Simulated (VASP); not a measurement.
**CdSe (Cadmoselite): X-ray absorption with a core hole**

Wanted: the near-edge structure of CdSe (Cadmoselite). The cell has space group P6_3mc. The start is a cell from a database of measured crystal structures.

Calculated with VASP 6.6.1; LDA; plane waves and PAW (Se, Cd, Se), in the first sound run; inputs show where later runs differ.

The database entry behind the starting cell differs from later determinations by our own check (inner coordinate of an old entry), so it need not match the best structure at ambient conditions.

## (1) Starting point

Symmetry: P6_3mc, No. 186, hexagonal system. Conventional cell: a = 4.300 Å, b = 4.300 Å, c = 7.020 Å, α = 90.00°, β = 90.00°, γ = 120.00°. Nearest to Se lie 4 Cd at 2.61 to 2.70 Å. Nearest to Cd lie 4 Se at 2.61 to 2.70 Å. Farther neighbours and most contacts between anions are not listed.

## (2) Supercell without a hole

The cell without a hole gives, with ICORELEVEL = 1, the Kohn-Sham core levels of the initial state. It is a supercell, which puts a hole 8.6 Å from its nearest image.

Input file INCAR:

```
SYSTEM = CdSe
PREC = Accurate
ENCUT = 400
EDIFF = 1E-06
NELM = 100
ISMEAR = 0
SIGMA = 0.05
LREAL = Auto
ALGO = Normal
GGA = CA
LWAVE = .FALSE.
LCHARG = .FALSE.
NCORE = 8
ICORELEVEL = 1
```

Input file POSCAR:

```
CdSe
1.0
    8.6000000000      0.0000000000      0.0000000000
   -4.3000000000      7.4478184726      0.0000000000
    0.0000000000      0.0000000000     14.0400000000
Se Cd Se
1 16 15
Direct
    0.3333333333      0.1666666666      0.4425000000
    0.3333333333      0.1666666666      0.2500000000
    0.3333333333      0.1666666666      0.7500000000
    0.3333333333      0.6666666666      0.2500000000
    0.3333333333      0.6666666666      0.7500000000
    0.8333333333      0.1666666666      0.2500000000
    0.8333333333      0.1666666666      0.7500000000
    0.8333333333      0.6666666666      0.2500000000
    0.8333333333      0.6666666666      0.7500000000
    0.1666666666      0.3333333334      0.0000000000
    0.1666666666      0.3333333334      0.5000000000
    0.1666666666      0.8333333333      0.0000000000
    0.1666666666      0.8333333333      0.5000000000
    0.6666666666      0.3333333334      0.0000000000
    0.6666666666      0.3333333334      0.5000000000
    0.6666666666      0.8333333333      0.0000000000
    0.6666666666      0.8333333333      0.5000000000
    0.3333333333      0.1666666666      0.9425000000
    0.3333333333      0.6666666666      0.4425000000
    0.3333333333      0.6666666666      0.9425000000
    0.8333333333      0.1666666666      0.4425000000
    0.8333333333      0.1666666666      0.9425000000
    0.8333333333      0.6666666666      0.4425000000
    0.8333333333      0.6666666666      0.9425000000
    0.1666666666      0.3333333334      0.1925000000
    0.1666666666      0.3333333334      0.6925000000
    0.1666666666      0.8333333333      0.1925000000
    0.1666666666      0.8333333333      0.6925000000
    0.6666666666      0.3333333334      0.1925000000
    0.6666666666      0.3333333334      0.6925000000
    0.6666666666      0.8333333333      0.1925000000
    0.6666666666      0.8333333333      0.6925000000
```

Input file KPOINTS:

```
Automatic mesh
0
Gamma
3 3 2
0 0 0
```

The projector-augmented-wave data sets are Se, Cd and Se (PBE family, release 64).

Launch:

```sh
$ mpirun -np 8 vasp_std
```

What it wrote:

```text
[banner, memory and clock lines left out]
running    8 mpi-ranks, on    1 nodes
 distrk:  each k-point on    8 cores,    1 groups
 distr:  one band on    8 cores,    1 groups

 POSCAR found type information on POSCAR SeCdSe
 POSCAR found :  3 types and      32 ions
|                                                                             |
|           W    W    AA    RRRRR   N    N  II  N    N   GGGG   !!!           |
|           W    W   A  A   R    R  NN   N  II  NN   N  G    G  !!!           |
|           W    W  A    A  R    R  N N  N  II  N N  N  G       !!!           |
|           W WW W  AAAAAA  RRRRR   N  N N  II  N  N N  G  GGG   !            |
|           WW  WW  A    A  R   R   N   NN  II  N   NN  G    G                |
|           W    W  A    A  R    R  N    N  II  N    N   GGGG   !!!           |
|                                                                             |
|     For optimal performance we recommend to set                             |
|       NCORE = 2 up to number-of-cores-per-socket                            |
|     NCORE specifies how many cores store one orbital (NPAR=cpu/NCORE).      |
|     This setting can greatly improve the performance of VASP for DFT.       |
|     The default, NCORE=1 might be grossly inefficient on modern             |
|     multi-core architectures or massively parallel machines. Do your        |
|     Unfortunately you need to use the default for GW and RPA                |
|     calculations (for HF NCORE is supported but not extensively tested      |
|     yet).                                                                   |
|                                                                             |

|                                                                             |
|               ----> ADVICE to this user running VASP <----                  |
|                                                                             |
|     You enforced a specific xc type in the INCAR file but a different       |
|     [... a line on the potential file left out ...]
|     I HOPE YOU KNOW WHAT YOU ARE DOING!                                     |
|                                                                             |

 LDA part: xc-table for (Slater(with rela. corr.)+CA(PZ))
 , standard interpolation
 POSCAR, INCAR and KPOINTS ok, starting setup
 FFT: planning ... GRIDC
 FFT: planning ... GRID_SOFT
 FFT: planning ... GRID
 WAVECAR not read
 entering main loop
       N       E                     dE             d eps       ncg     rms          rms(c)
DAV:   1     0.181787502463E+04    0.18179E+04   -0.11791E+05  2088   0.124E+03
DAV:   2     0.183378993042E+02   -0.17995E+04   -0.17389E+04  2280   0.338E+02
DAV:   3    -0.113149836714E+03   -0.13149E+03   -0.13032E+03  2384   0.881E+01
DAV:   4    -0.115476761978E+03   -0.23269E+01   -0.23155E+01  2304   0.104E+01
DAV:   5    -0.115516628225E+03   -0.39866E-01   -0.39812E-01  2280   0.112E+00    0.227E+01
DAV:   6    -0.108835195936E+03    0.66814E+01   -0.16978E+01  2392   0.171E+01    0.181E+01
DAV:   7    -0.108600577157E+03    0.23462E+00   -0.54544E+00  2220   0.480E+00    0.830E+00
DAV:   8    -0.108533637440E+03    0.66940E-01   -0.73536E-01  2220   0.350E+00    0.138E+00
DAV:   9    -0.108521736852E+03    0.11901E-01   -0.11979E-01  2224   0.167E+00    0.394E-01
DAV:  10    -0.108520664747E+03    0.10721E-02   -0.50844E-03  2220   0.299E-01    0.148E-01
DAV:  11    -0.108520838086E+03   -0.17334E-03   -0.32888E-03  2188   0.168E-01    0.111E-01
DAV:  12    -0.108520669925E+03    0.16816E-03   -0.65237E-04  2180   0.833E-02    0.384E-02
DAV:  13    -0.108520674752E+03   -0.48264E-05   -0.46635E-05  2200   0.144E-02    0.318E-02
DAV:  14    -0.108520678910E+03   -0.41584E-05   -0.78026E-06  2272   0.931E-03    0.381E-02
DAV:  15    -0.108520694318E+03   -0.15408E-04   -0.15474E-05  2220   0.111E-02    0.418E-02
DAV:  16    -0.108520697288E+03   -0.29700E-05   -0.20496E-06  1428   0.330E-03    0.490E-02
DAV:  17    -0.108520700128E+03   -0.28403E-05   -0.52405E-07  1144   0.127E-03    0.516E-02
DAV:  18    -0.108520702528E+03   -0.23997E-05   -0.34215E-07  1128   0.119E-03    0.535E-02
DAV:  19    -0.108520700785E+03    0.17427E-05   -0.77996E-08  1116   0.855E-04    0.523E-02
DAV:  20    -0.108520694690E+03    0.60955E-05   -0.12538E-06  1164   0.232E-03    0.480E-02
DAV:  21    -0.108520679575E+03    0.15115E-04   -0.13897E-05  1700   0.761E-03    0.289E-02
DAV:  22    -0.108520673057E+03    0.65176E-05   -0.82059E-06  1872   0.516E-03    0.166E-02
DAV:  23    -0.108520669935E+03    0.31219E-05   -0.45399E-06  1576   0.452E-03    0.775E-03
DAV:  24    -0.108520669433E+03    0.50220E-06   -0.97979E-07  1096   0.203E-03
   1 F= -.10852067E+03 E0= -.10852067E+03  d E =-.476202E-11
```

It took 3.7 min on 8 MPI ranks of AMD EPYC 7R43, shared host; peak memory 1.5 GiB; 29 min of CPU time.

Lines that name or quote the potential files are left out of all logs, and their timing lines are given in words.

OUTCAR, selected parts (step 2):

```text
ion  position               nearest neighbor table
   1  0.333  0.167  0.443-  15 2.61  13 2.61  11 2.61   2 2.70
   2  0.333  0.167  0.250-  29 2.61  27 2.61  25 2.61   1 2.70
   3  0.333  0.167  0.750-  30 2.61  28 2.61  26 2.61  18 2.70
   4  0.333  0.667  0.250-  25 2.61  31 2.61  27 2.61  19 2.70
   5  0.333  0.667  0.750-  26 2.61  32 2.61  28 2.61  20 2.70
   6  0.833  0.167  0.250-  25 2.61  31 2.61  29 2.61  21 2.70
   7  0.833  0.167  0.750-  26 2.61  32 2.61  30 2.61  22 2.70
   8  0.833  0.667  0.250-  29 2.61  27 2.61  31 2.61  23 2.70
   9  0.833  0.667  0.750-  30 2.61  28 2.61  32 2.61  24 2.70
  10  0.167  0.333  0.000-  20 2.61  22 2.61  18 2.61  25 2.70
  11  0.167  0.333  0.500-  19 2.61  21 2.61   1 2.61  26 2.70
  12  0.167  0.833  0.000-  24 2.61  18 2.61  20 2.61  27 2.70
  13  0.167  0.833  0.500-  23 2.61   1 2.61  19 2.61  28 2.70
  14  0.667  0.333  0.000-  24 2.61  18 2.61  22 2.61  29 2.70
  15  0.667  0.333  0.500-  23 2.61   1 2.61  21 2.61  30 2.70
  16  0.667  0.833  0.000-  20 2.61  22 2.61  24 2.61  31 2.70
  17  0.667  0.833  0.500-  19 2.61  21 2.61  23 2.61  32 2.70
  18  0.333  0.167  0.943-  14 2.61  12 2.61  10 2.61   3 2.70
  19  0.333  0.667  0.443-  11 2.61  17 2.61  13 2.61   4 2.70
  20  0.333  0.667  0.943-  10 2.61  16 2.61  12 2.61   5 2.70
  21  0.833  0.167  0.443-  11 2.61  17 2.61  15 2.61   6 2.70
  22  0.833  0.167  0.943-  10 2.61  16 2.61  14 2.61   7 2.70
  23  0.833  0.667  0.443-  15 2.61  13 2.61  17 2.61   8 2.70
  24  0.833  0.667  0.943-  14 2.61  12 2.61  16 2.61   9 2.70
  25  0.167  0.333  0.193-   4 2.61   6 2.61   2 2.61  10 2.70
  26  0.167  0.333  0.693-   5 2.61   7 2.61   3 2.61  11 2.70
  27  0.167  0.833  0.193-   8 2.61   2 2.61   4 2.61  12 2.70
  28  0.167  0.833  0.693-   9 2.61   3 2.61   5 2.61  13 2.70
  29  0.667  0.333  0.193-   8 2.61   2 2.61   6 2.61  14 2.70
  30  0.667  0.333  0.693-   9 2.61   3 2.61   7 2.61  15 2.70
  31  0.667  0.833  0.193-   4 2.61   6 2.61   8 2.61  16 2.70
  32  0.667  0.833  0.693-   5 2.61   7 2.61   9 2.61  17 2.70

  LATTYP: Found a hexagonal cell.
 ALAT       =     8.6000000000
 C/A-ratio  =     1.6325581395

 Subroutine GETGRP returns: Found  6 space group operations
 (whereof  2 operations were pure point group operations)

The static configuration has the point symmetry C_1h.
 The point group associated with its full space group is C_3v.

 Found      6 irreducible k-points:

   k-points           NKPTS =      6   k-points in BZ     NKDIM =      6   number of bands    NBANDS=    172

   dimension x,y,z NGX =    56 NGY =   56 NGZ =   96
   dimension x,y,z NGXF=   112 NGYF=  112 NGZF=  192

   ENCUT  =  400.0 eV  29.40 Ry    5.42 a.u.  14.02 14.02 22.90*2*pi/ulx,y,z

   NELECT =     288.0000    total number of electrons

 k-points in reciprocal lattice and weights: Automatic mesh
   0.00000000  0.00000000  0.00000000       0.056
   0.33333333 -0.00000000  0.00000000       0.333
   0.33333333  0.33333333  0.00000000       0.111
   0.00000000  0.00000000  0.50000000       0.056
   0.33333333 -0.00000000  0.50000000       0.333
   0.33333333  0.33333333  0.50000000       0.111

 the core state eigenenergies are
   1-  1s -12495.7770  2s  -1599.3167  2p  -1405.6606  3s   -206.0287  3p   -145.5015
       3d    -45.6946
   2-  1s -26515.1918  2s  -3932.3436  2p  -3527.6019  3s   -729.1118  3p   -596.4012
       3d   -388.8636  4s   -101.1004  4p    -62.1333
   3-  1s -26515.1918  2s  -3932.3437  2p  -3527.6020  3s   -729.1119  3p   -596.4013
       3d   -388.8636  4s   -101.1004  4p    -62.1333
   4-  1s -26515.1918  2s  -3932.3437  2p  -3527.6019  3s   -729.1118  3p   -596.4013
       3d   -388.8636  4s   -101.1004  4p    -62.1333
   5-  1s -26515.1918  2s  -3932.3437  2p  -3527.6019  3s   -729.1118  3p   -596.4013
       3d   -388.8636  4s   -101.1004  4p    -62.1333
   6-  1s -26515.1918  2s  -3932.3437  2p  -3527.6019  3s   -729.1118  3p   -596.4013
       3d   -388.8636  4s   -101.1004  4p    -62.1333
   7-  1s -26515.1918  2s  -3932.3437  2p  -3527.6019  3s   -729.1118  3p   -596.4013
       3d   -388.8636  4s   -101.1004  4p    -62.1333
   8-  1s -26515.1918  2s  -3932.3437  2p  -3527.6019  3s   -729.1118  3p   -596.4013
       3d   -388.8636  4s   -101.1004  4p    -62.1333
   9-  1s -26515.1918  2s  -3932.3437  2p  -3527.6019  3s   -729.1118  3p   -596.4013
       3d   -388.8636  4s   -101.1004  4p    -62.1333
  10-  1s -26515.1918  2s  -3932.3437  2p  -3527.6019  3s   -729.1118  3p   -596.4013
       3d   -388.8636  4s   -101.1004  4p    -62.1333
  11-  1s -26515.1918  2s  -3932.3437  2p  -3527.6019  3s   -729.1118  3p   -596.4013
       3d   -388.8636  4s   -101.1004  4p    -62.1333
  12-  1s -26515.1918  2s  -3932.3437  2p  -3527.6019  3s   -729.1118  3p   -596.4013
       3d   -388.8636  4s   -101.1004  4p    -62.1333
  13-  1s -26515.1918  2s  -3932.3437  2p  -3527.6019  3s   -729.1118  3p   -596.4013
       3d   -388.8636  4s   -101.1004  4p    -62.1333
  14-  1s -26515.1918  2s  -3932.3437  2p  -3527.6019  3s   -729.1118  3p   -596.4013
       3d   -388.8636  4s   -101.1004  4p    -62.1333
  15-  1s -26515.1918  2s  -3932.3437  2p  -3527.6019  3s   -729.1118  3p   -596.4013
       3d   -388.8636  4s   -101.1004  4p    -62.1333
  16-  1s -26515.1918  2s  -3932.3436  2p  -3527.6019  3s   -729.1118  3p   -596.4012
       3d   -388.8636  4s   -101.1004  4p    -62.1333
  17-  1s -26515.1918  2s  -3932.3437  2p  -3527.6019  3s   -729.1119  3p   -596.4013
       3d   -388.8636  4s   -101.1004  4p    -62.1333
  18-  1s -12495.7770  2s  -1599.3166  2p  -1405.6606  3s   -206.0287  3p   -145.5015
       3d    -45.6946
  19-  1s -12495.7770  2s  -1599.3166  2p  -1405.6606  3s   -206.0287  3p   -145.5015
       3d    -45.6946
  20-  1s -12495.7770  2s  -1599.3167  2p  -1405.6606  3s   -206.0287  3p   -145.5015
       3d    -45.6946
  21-  1s -12495.7770  2s  -1599.3166  2p  -1405.6606  3s   -206.0287  3p   -145.5015
       3d    -45.6946
  22-  1s -12495.7770  2s  -1599.3167  2p  -1405.6606  3s   -206.0287  3p   -145.5015
       3d    -45.6946
  23-  1s -12495.7770  2s  -1599.3166  2p  -1405.6606  3s   -206.0287  3p   -145.5015
       3d    -45.6946
  24-  1s -12495.7770  2s  -1599.3167  2p  -1405.6606  3s   -206.0287  3p   -145.5015
       3d    -45.6946
  25-  1s -12495.7770  2s  -1599.3166  2p  -1405.6606  3s   -206.0287  3p   -145.5015
       3d    -45.6946
  26-  1s -12495.7770  2s  -1599.3167  2p  -1405.6606  3s   -206.0287  3p   -145.5015
       3d    -45.6946
  27-  1s -12495.7770  2s  -1599.3166  2p  -1405.6606  3s   -206.0287  3p   -145.5015
       3d    -45.6946
  28-  1s -12495.7770  2s  -1599.3167  2p  -1405.6606  3s   -206.0287  3p   -145.5015
[...]
32-  1s -12495.7770  2s  -1599.3166  2p  -1405.6606  3s   -206.0287  3p   -145.5015
       3d    -45.6946

 E-fermi :   0.8728

 k-point     1 :       0.0000    0.0000    0.0000
  band No.  band energies     occupation
    ...
    140       0.2589      2.00000
    141       0.2589      2.00000
    142       0.6288      2.00000
    143       0.6427      2.00000
    144       0.6427      2.00000
    145       1.0974      0.00000
    146       2.5523      0.00000
    147       2.7820      0.00000
    148       2.7820      0.00000
    149       3.4285      0.00000
    ...

 k-point     2 :       0.3333   -0.0000    0.0000
  band No.  band energies     occupation
    ...
    140      -0.0322      2.00000
    141      -0.0322      2.00000
    142      -0.0066      2.00000
    143       0.4209      2.00000
    144       0.4404      2.00000
    145       2.4897      0.00000
    146       3.4752      0.00000
    147       3.5747      0.00000
    148       3.6562      0.00000
    149       3.6562      0.00000
    ...

 k-point     3 :       0.3333    0.3333    0.0000
  band No.  band energies     occupation
    ...
    140      -0.1367      2.00000
    141      -0.1367      2.00000
    142       0.0684      2.00000
    143       0.0684      2.00000
    144       0.0684      2.00000
    145       3.5417      0.00000
    146       3.5417      0.00000
    147       3.5417      0.00000
    148       4.2426      0.00000
    149       4.2426      0.00000
    ...

  Total       -5.6482369     -5.6482369    -15.5754417      0.0000000      0.0000000     -0.0000000
  in kB      -10.0630318    -10.0630318    -27.7495734      0.0000000      0.0000000     -0.0000000
  external PRESSURE =     -15.9585457 kB  Pullay stress =       0.0000000 kB

  energy-cutoff  :      400.00
  volume of cell :      899.28
      direct lattice vectors                 reciprocal lattice vectors
     8.600000000  0.000000000  0.000000000     0.116279070  0.067133752  0.000000000
    -4.300000000  7.447818473  0.000000000     0.000000000  0.134267504  0.000000000
     0.000000000  0.000000000 14.040000000     0.000000000  0.000000000  0.071225071

 POSITION                                       TOTAL-FORCE (eV/Angst)
 -----------------------------------------------------------------------------------
      2.15000      1.24130      6.21270        -0.000000      0.000000     -0.265724
      2.15000      1.24130      3.51000        -0.000000      0.000000      0.265721
      2.15000      1.24130     10.53000        -0.000000      0.000000      0.265723
     -0.00000      4.96521      3.51000        -0.000000     -0.000000      0.265723
     -0.00000      4.96521     10.53000        -0.000000     -0.000000      0.265722
      6.45000      1.24130      3.51000         0.000000      0.000000      0.265723
      6.45000      1.24130     10.53000        -0.000000      0.000000      0.265722
      4.30000      4.96521      3.51000         0.000000     -0.000000      0.265723
      4.30000      4.96521     10.53000         0.000000     -0.000000      0.265722
     -0.00000      2.48261      0.00000         0.000001     -0.000001      0.265723
     -0.00000      2.48261      7.02000        -0.000001      0.000001      0.265724
     -2.15000      6.20652      0.00000         0.000000      0.000001      0.265723
     -2.15000      6.20652      7.02000        -0.000000     -0.000001      0.265724
      4.30000      2.48261      0.00000        -0.000001     -0.000001      0.265723
      4.30000      2.48261      7.02000         0.000001      0.000001      0.265724
      2.15000      6.20652      0.00000        -0.000000      0.000000      0.265724
      2.15000      6.20652      7.02000        -0.000000      0.000000      0.265724
      2.15000      1.24130     13.23270        -0.000000      0.000000     -0.265722
     -0.00000      4.96521      6.21270        -0.000001     -0.000001     -0.265723
     -0.00000      4.96521     13.23270         0.000001      0.000000     -0.265723
      6.45000      1.24130      6.21270         0.000000      0.000001     -0.265723
      6.45000      1.24130     13.23270        -0.000000     -0.000001     -0.265723
      4.30000      4.96521      6.21270         0.000001     -0.000001     -0.265723
      4.30000      4.96521     13.23270        -0.000001      0.000000     -0.265723
     -0.00000      2.48261      2.70270         0.000000     -0.000000     -0.265723
     -0.00000      2.48261      9.72270        -0.000002      0.000001     -0.265723
     -2.15000      6.20652      2.70270         0.000000      0.000000     -0.265723
     -2.15000      6.20652      9.72270         0.000000     -0.000002     -0.265723
      4.30000      2.48261      2.70270        -0.000000     -0.000000     -0.265723
      4.30000      2.48261      9.72270         0.000002      0.000001     -0.265723
      2.15000      6.20652      2.70270        -0.000000      0.000000     -0.265725
      2.15000      6.20652      9.72270        -0.000000      0.000000     -0.265722
 -----------------------------------------------------------------------------------
    total drift:                                0.000002     -0.000005      0.090626

  FREE ENERGIE OF THE ION-ELECTRON SYSTEM (eV)
  ---------------------------------------------------
  free  energy   TOTEN  =      -108.5206694332 eV

  energy  without entropy=     -108.5206694332  energy(sigma->0) =     -108.52066943

[... 3 further parts left out ...]
```

These are scalar-relativistic Kohn-Sham levels of the ground state, with no core hole, so they are not binding energies. The PAW data sets were made with PBE, though LDA sets exist; this is a small mismatch.

Numbers from this step:

| Quantity | Value |
| --- | --- |
| free energy (TOTEN) | -108.5207 eV |
| Fermi energy | 0.8728 eV |
| pressure | -1.596 GPa |

The two shallowest core shells; atoms whose shallowest level rounds to another's at 0.01 eV are left out. Core levels, by row:

```
atom  shell  level below the valence-band top (eV)
 Se1     3p                                  146.1
 Se1     3d                                  46.34
 Cd2     4s                                  101.7
 Cd2     4p                                  62.78
```

(Continued in part 2 of 3.)

[Lines on the potential files, build, host, timing and source positions are cut from VASP's logs without a mark.]

[Logs are printed without paths, hosts, clocks, repeated set-up lines and the standing remarks that a program may print on its own settings, such as how far it seeks lower states.]

[Hosts, paths, dates, database ids (printed as entryN), source tags and the programs' standing remarks are cut or masked in the printed files.]
